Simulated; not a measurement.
# GdB6 (Pm-3m): the equilibrium volume, part 2 of 3

At what volume is GdB6 (Pm-3m) free of pressure? The cell was built by placing the elements on the sites of a structure type; the runs don't test whether it is the stable form.

DFT PBE, scalar-relativistic, plane waves, PAW.

## Step 3: Relaxing cell and atoms (PBE, 6×6×6 mesh)

File input.yaml:

```yaml
crystal:
  lattice:
    - [4.12566651, 0.0, 0.0]
    - [0.0, 4.12566651, 0.0]
    - [0.0, 0.0, 4.12566651]
  atoms:
    - { symbol: Gd, position: [0.0, 0.0, 0.0], spin: 7.38 }
    - { symbol: B, position: [0.2117, 0.5, 0.5] }
    - { symbol: B, position: [0.7883, 0.5, 0.5] }
    - { symbol: B, position: [0.5, 0.5, 0.2117] }
    - { symbol: B, position: [0.5, 0.5, 0.7883] }
    - { symbol: B, position: [0.5, 0.2117, 0.5] }
    - { symbol: B, position: [0.5, 0.7883, 0.5] }
basis:
  ecutwfc: 420
kpoints:
  mp_grid: { grid: [6, 6, 6] }
hamiltonian:
  xc: pbe
scf:
  occupations: { method: gaussian, width: 0.1 }
output:
  forces: true
  stress: true
  eigenvalues: true
  populations: true
  hubbard: { sites: [{ species: Gd, l: f }] }
magnetization:
  spin_polarized: true
relax:
  adjacent_minimum: "off"
  f_tol: 0.05
  max_steps: 80
  cell: { stress_tol: 0.5 }
```

Started as:

```bash
$ dft run input.yaml --threads 8 --pin off --max-ram 14336MiB --backend cpu --events-out ev --progress --plain --runs-dir out
```

Standard output:

```text
Warning: RAYON_NUM_THREADS=8 ignored (pool sized by the plan → 8); use --threads N
Gd: projections on atomic orbitals take those of the free atom [Kr 4d10] 4f7 5s2 5p6 5d1 6s2, of charge +0.00 (hamiltonian.pseudopotentials.projection_atoms); the dataset's partial waves leave at most 2.5e-4 of an orbital's norm unspanned inside its sphere
Engine: dft, x86_64-unknown-linux-gnu
Pseudopotentials: kind: paw
Pseudopotential: Gd, paw, valence charge 18, recommended cutoff 420 eV (normal), Gd.paw
Pseudopotential: B, paw, valence charge 3, recommended cutoff 420 eV (normal), B.paw
Functional definition: PBE
  parameter kappa = 0.804
  parameter beta = 0.06672455060314922
  exchange = pbe_x(kappa = kappa, mu = beta*pi^2/3)
  correlation = pbe_c(beta = beta)
Crystal: 7 atoms, lattice volume = 70.223 Å³
Basis set: ecut = 420 eV, 1357 PW (Γ), exchange–correlation on 60×60×60 points (8 copies of the dense FFT grid, shifted against one another)
Bands: 29, of which v1, the nominal top of the filled ones, is band 18 counted from 1 (17 counted from 0)
Symmetry: 48 space group operations
Space group: Pm-3m (ITA 221), of the structure as read, at distance tolerance 4.1e-5 Å
Magnetic group: BNS 221.92 (UNI 1594), of the structure as read, at distance tolerance 4.1e-5 Å
k-points: 20 of 216
Non-local potential: Gd, projectors of the file, l = 0: 3, l = 1: 2, l = 2: 2, l = 3: 3
Non-local potential: B, projectors of the file, l = 0: 2, l = 1: 2, l = 2: 1
PAW form: soft (Blöchl's): semilocal exchange-correlation on the pseudo side does not see the compensation charge
PAW one-centre angular grid: Gd, 590 points (default); XC on 64 Gauss nodes
PAW one-centre angular grid: B, 110 points (default); XC on 64 Gauss nodes
Initial density: superposition of atomic densities (chi_scale 0.1, normalization cell, long waves kept (reshape's long-wave potential 0.00 eV rms))
Starting moments: Σ|m| = 7.38 μB on 1 of 7 sites
Initial wavefunctions: pseudopotential atomic-orbital guess
Functional: x = pbe(κ = 0.804, μ = 0.2195149727645171), c = pbe(β = 0.06672455060314922)
SCF iter   1: F=—  HF=-10275.006235 eV  |F-HF|=—  |Δ(HF+E_count)|=         —  Δρ=5.03e-2 (↑4.57e-2 ↓5.03e-2)  dr2=1.39e1  dr2_m=1.69e-1  M=6.798 μB ∫|m|=6.911 μB  β_m=0.30  ethr=3.10e-3  ⟨swp⟩=5.9  Hψ=5407  notcnv=0
Mixer restart at iter 1: flushing history
preconditioner: auto → Kerker (q_TF=auto, 2.441 Å⁻¹)  [metal: Δε(μ)=0.073 eV  Ē_g=12.383 eV  σ=0.100 eV  W_gap=0.39  n_scr=18 (ndim 8)  ℏωp=25.8 eV  f_vac=0.000  D(μ)=1.70/eV (n_scr^D=6)]
spin=Collinear: Kerker preconditioning applied to the charge; magnetization (m = ρ↑ − ρ↓) channel mixes plain (no charge-response kernel on spin).
SCF iter   2: F=—  HF=-10273.185054 eV  |F-HF|=—  |Δ(HF+E_count)|=    1.82e0  Δρ=3.77e-2 (↑3.49e-2 ↓3.77e-2)  dr2=8.48e0  dr2_m=1.01e-1  M=6.802 μB ∫|m|=6.911 μB  β_m=0.65  ethr=3.10e-3  ⟨swp⟩=3.1  Hψ=2247  notcnv=0  defer=104
SCF iter   3: F=—  HF=-10270.440280 eV  |F-HF|=—  |Δ(HF+E_count)|=    2.74e0  Δρ=7.59e-3 (↑7.59e-3 ↓5.78e-3)  dr2=1.45e-1  dr2_m=2.65e-3  M=6.826 μB ∫|m|=6.921 μB  β_m=0.61  ethr=3.10e-3  ⟨swp⟩=4.0  Hψ=2843  notcnv=0  defer=104
SCF iter   4: F=—  HF=-10270.384617 eV  |F-HF|=—  |Δ(HF+E_count)|=   5.57e-2  Δρ=4.32e-3 (↑3.39e-3 ↓4.32e-3)  dr2=3.51e-2  dr2_m=6.62e-4  M=6.809 μB ∫|m|=6.894 μB  β_m=0.70  ethr=4.03e-4  ⟨swp⟩=3.0  Hψ=2663  notcnv=0  defer=137
SCF iter   5: F=—  HF=-10270.400545 eV  |F-HF|=—  |Δ(HF+E_count)|=   1.59e-2  Δρ=2.89e-3 (↑1.53e-3 ↓2.89e-3)  dr2=1.05e-2  dr2_m=1.15e-3  M=6.797 μB ∫|m|=6.873 μB  β_m=0.85  ethr=9.74e-5  ⟨swp⟩=2.0  Hψ=1587  notcnv=0  defer=137
SCF iter   6: F=—  HF=-10270.416946 eV  |F-HF|=—  |Δ(HF+E_count)|=   1.64e-2  Δρ=1.46e-3 (↑4.81e-4 ↓1.46e-3)  dr2=2.27e-3  dr2_m=4.42e-4  M=6.763 μB ∫|m|=6.834 μB  β_m=0.93  ethr=2.91e-5  ⟨swp⟩=2.0  Hψ=1991  notcnv=0  defer=137
SCF iter   7: F=—  HF=-10270.418154 eV  |F-HF|=—  |Δ(HF+E_count)|=   1.21e-3  Δρ=3.25e-4 (↑1.62e-4 ↓3.25e-4)  dr2=1.29e-4  dr2_m=1.95e-5  M=6.752 μB ∫|m|=6.827 μB  β_m=0.96  ethr=6.30e-6  ⟨swp⟩=2.0  Hψ=2124  notcnv=0  defer=137
SCF iter   8: F=—  HF=-10270.418281 eV  |F-HF|=—  |Δ(HF+E_count)|=   1.27e-4  Δρ=1.15e-4 (↑5.14e-5 ↓1.15e-4)  dr2=1.94e-5  dr2_m=1.58e-6  M=6.748 μB ∫|m|=6.823 μB  β_m=0.98  ethr=3.59e-7  ⟨swp⟩=2.1  Hψ=1949  notcnv=0  defer=123
SCF iter   9: F=—  HF=-10270.418300 eV  |F-HF|=—  |Δ(HF+E_count)|=   1.96e-5  Δρ=1.19e-5 (↑8.32e-6 ↓1.19e-5)  dr2=1.93e-7  dr2_m=1.73e-8  M=6.746 μB ∫|m|=6.822 μB  β_m=0.99  ethr=5.39e-8  ⟨swp⟩=2.0  Hψ=1885  notcnv=0  defer=123
SCF iter  10: F=—  HF=-10270.418301 eV  |F-HF|=—  |Δ(HF+E_count)|=   2.50e-7  Δρ=1.69e-6 (↑1.44e-6 ↓1.69e-6)  dr2=5.40e-9  dr2_m=4.64e-10  M=6.746 μB ∫|m|=6.822 μB  β_m=1.00  ethr=5.37e-10  ⟨swp⟩=2.0  Hψ=1871  notcnv=0  defer=123
SCF iter  11: F=-10270.418300 eV  HF=-10270.418301 eV  |F-HF|=3.98e-8  |Δ(HF+E_count)|=   1.43e-8  Δρ=7.51e-6 (↑9.92e-7 ↓7.51e-6)  dr2=4.27e-8  dr2_m=8.70e-9  M=6.746 μB ∫|m|=6.822 μB  ethr=1.50e-11  ⟨swp⟩=8.8  Hψ=5499  notcnv=0
SCF 1 converged in 11 iterations: F = -10270.418300 eV  dr2 = 4.27e-8
relax step   1: F+E_penalty+E_count = -10270.41830048 eV  Δ(F+E_penalty+E_count) = +0.000e0 eV  max|allowed force component| = 3.347e0 eV/Å  Δτ_max = 0.0000 Å  P = +3.656 GPa  Ω = 70.223 Å³  (11 SCF iters, dr2 threshold 1.00e-7 eV, accepted)
[... 20 lines left out ...]
relax step   2: F+E_penalty+E_count = -10270.79896920 eV  Δ(F+E_penalty+E_count) = -3.807e-1 eV  max|allowed force component| = 1.724e0 eV/Å  Δτ_max = 0.0279 Å  P = +4.974 GPa  Ω = 68.391 Å³  energy of the carried Pulay correction = +3.245e-3 eV  (10 SCF iters, dr2 threshold 7.00e-7 eV, accepted)
[... 14 lines left out ...]
relax step   3: F+E_penalty+E_count = -10270.93445156 eV  Δ(F+E_penalty+E_count) = -1.355e-1 eV  max|allowed force component| = 1.640e-2 eV/Å  Δτ_max = 0.0241 Å  P = +0.695 GPa  Ω = 69.310 Å³  energy of the carried Pulay correction = +1.607e-3 eV  (9 SCF iters, dr2 threshold 7.00e-7 eV, accepted)
[... 12 lines left out ...]
relax step   4: F+E_penalty+E_count = -10270.93438109 eV  Δ(F+E_penalty+E_count) = +7.047e-5 eV  max|allowed force component| = 1.661e-2 eV/Å  Δτ_max = 0.0008 Å  P = -0.187 GPa  Ω = 69.680 Å³  energy of the carried Pulay correction = +9.535e-4 eV  (7 SCF iters, dr2 threshold 7.00e-7 eV, accepted)
[... 10 lines left out ...]
relax step   5: F+E_penalty+E_count = -10270.93349512 eV  Δ(F+E_penalty+E_count) = +8.860e-4 eV  max|allowed force component| = 1.689e-2 eV/Å  Δτ_max = 0.0000 Å  P = -0.213 GPa  Ω = 69.680 Å³  stress off target by 2.13e-1 GPa  SCF on the basis re-selected at this cell (its energy is not comparable with the rows above)  (5 SCF iters)
basis re-selected at this cell: Δ(F+E_penalty+E_count) = +8.860e-4 eV, ΔP = -0.026 GPa vs the last step (what re-selecting the basis moved, of the pressure what is left beyond the Pulay correction that the steps carried, after the strain that the cell walked since its last selection, with what the two solves' SCF thresholds leave and, on support functions, any second-order correction that the steps lacked; it is no measure of the basis error at this ecutwfc). This SCF's stress stands 2.13e-1 GPa from its target on what of the cell is left free (relax.cell.stress_tol is 5.00e-1 GPa) and its largest allowed force component is 1.69e-2 eV/Å (relax.f_tol is 5.00e-2 eV/Å): within both
SCF converged after 5 iterations
Magnetization: 6.7468 μB (21.3734 up, 14.6266 down)
Absolute magnetization: 6.8419 μB (∫|ρ↑−ρ↓|, with the PAW one-centre terms)
Spin contamination: 0.0887 ħ² per cell (⟨S²⟩ above its minimum at these occupations)
Per-site moments (μB) at R_I (Å): [(6.746676204186076, 1.2470316271854793), (-0.002082793962832675, 0.676585955315064), (-0.0020827939628327552, 0.676585955315064), (-0.0020827939628331057, 0.676585955315064), (-0.002082793962833036, 0.676585955315064), (-0.002082793962832681, 0.676585955315064), (-0.0020827939628327444, 0.676585955315064)]
Free energy (F): -10270.933495 eV
Harris-Foulkes:  -10270.933495 eV  (|F-HF|=5.82e-11)
Internal energy: -10270.923901 eV  (E = F + TS)
E sigma→0 (E₀):  -10270.928698 eV
Entropy (-TS):   -0.009594 eV (-1.371 meV/atom)
Fermi energy:    12.472545 eV
--- Per-component energies (eV) ---
  E_band       = 57.752586
  E_kinetic    = 699.405580
  E_local      = -2235.119388  (includes V_loc(G=0)·N_el)
  E_nonlocal   = 368.394722
  E_hartree    = 917.414498
  E_xc         = -427.137254
  E_vxc        = -483.209997  (∫ρ·V_xc dr)
  E_paw        = -6926.458437  (= ΣΔE_a)
  E_vpaw       = -126.546809  (= ΣTr[D̂ρ^β])
  E_aug_tail   = -0.000015  (compensation charges beyond the density's cutoff)
  E_ewald      = -2667.423606
  E_smearing   = -0.009594  (= −TS)
  E_closure    = 0.000000  (closes the sum)
  Σ components = -10270.933495   (vs F -10270.933495, Δ=0.00e0)
--- Forces (eV/Å), atoms counted from 1 ---
  atom   1  Gd     0.00000000    -0.00000000     0.00000000
  atom   2  B     -0.01689048    -0.00000000    -0.00000000
  atom   3  B      0.01689048     0.00000000     0.00000000
  atom   4  B     -0.00000000    -0.00000000    -0.01689048
  atom   5  B      0.00000000     0.00000000     0.01689048
  atom   6  B      0.00000000    -0.01689048    -0.00000000
  atom   7  B      0.00000000     0.01689048     0.00000000
  max |Σ_I F_I| component: 6.94e-18 eV/Å
--- Stress (GPa, compression-positive) ---
       -0.213376       0.000000      -0.000000
        0.000000      -0.213376      -0.000000
       -0.000000      -0.000000      -0.213376
  P = ⅓ Tr σ = -0.2134 GPa (-2.134 kbar)
--- Band table (eV; the first three rows and the last of 40) ---
  k-point 0 ↑: bands = ["-33.1006", "-10.5691", "-10.5691", "-10.5691", "-3.3201", "4.1689", "4.6263", "4.6263", "4.6263", "5.5536", "5.5536", "7.7887", "7.7887", "7.7887", "7.8089", "7.8865", "7.8865", "7.8865", "10.6570", "10.6570", "10.6570", "13.7923", "13.7923", "13.9037", "13.9037", "13.9037", "16.0569", "16.0569", "16.0569"]
[... 3 lines left out ...]
--- Relaxed structure (4 steps of the walk, 4 accepted, 1 SCFs on fresh bases) ---
  F+E_penalty+E_count = -10270.93349512 eV   max|allowed force component| = 1.689e-2 eV/Å   (the final SCF, on the basis selected at the relaxed cell)
  cell:  # Å, volume = 69.6801 Å³
    - [4.114998153744741, 5.135813185032628e-34, 7.061743129419864e-34]
    - [5.135813185032628e-34, 4.114998153744741, 1.925929944387236e-34]
    - [8.345696425678021e-34, 6.419766481290785e-35, 4.114998153744741]
  atoms:
    - { symbol: Gd, position: [3.9794584880112224e-19, -7.208075751869488e-19, -1.1262618362295957e-19] }
    - { symbol: B, position: [0.1992963684599397, 0.5, 0.5] }
    - { symbol: B, position: [0.8007036315400603, 0.5, 0.5] }
    - { symbol: B, position: [0.5, 0.5, 0.1992963684599397] }
    - { symbol: B, position: [0.5, 0.5, 0.8007036315400603] }
    - { symbol: B, position: [0.5, 0.1992963684599397, 0.5] }
    - { symbol: B, position: [0.5, 0.8007036315400603, 0.5] }
--- Löwdin populations: 7 sites ---
  site symbol       q [e]    m [muB]
     0     Gd     16.9080     6.8008
     1      B      3.1672    -0.0077
     2      B      3.1672    -0.0077
     3      B      3.1672    -0.0077
     4      B      3.1672    -0.0077
     5      B      3.1672    -0.0077
     6      B      3.1672    -0.0077
  spilling = 0.002468 (of n_electrons = 36.000000)
--- Occupation matrices: 1 shell (Löwdin-built; ε = 2.00e-2, provisional) ---
  Gd0 f_4F: site group Oh (m-3m)
  Gd0 f_4F up     Tr n = 6.9927  λ = 0.999 0.999 0.999 0.999 0.999 0.999 1.000  [7× z3 0.14 (T1u 0.43) T1u(0.43)]
  Gd0 f_4F dn     Tr n = 0.2981  λ = 0.026 0.034 0.034 0.034 0.057 0.057 0.057  [4× z3 0.25 (T1u 0.75) T1u(0.75) | 3× z(x2-y2) 0.33 (T2u 1.00) T2u(1.00)]
  Tr n, λ and their labels are of the run-group-symmetrised matrices; stabiliser: 48 of 96 elements of G0×{1,Θ} (closed), max defect 7.0e-15 at τ = 4.2e-3
```

Wall time 3.9 s (8 threads of Intel Xeon 6975P-C (Granite Rapids), shared host); peak memory 0.54 GiB.

The steps of the relaxation:

```csv
step,energy from step 1 (meV/atom),largest force component (eV/Å),pressure (GPa),volume (Å³/atom)
1,0.0,3.347,3.66,10.032
2,-54.4,1.724,4.97,9.770
3,-73.7,0.016,0.70,9.901
4,-73.7,0.017,-0.19,9.954
5,-73.6,0.017,-0.21,9.954
```

Step 1 is the start. Step 5 repeats the geometry before it on a plane-wave basis chosen anew for the final cell, which shifts the energy by +0.1 meV/atom.

In short: volume 9.954 Å³/atom, pressure -0.21 GPa, no gap, spin moments in the atoms' spheres Gd 6.75 μB.

(Part 2 of 3 ends here.)
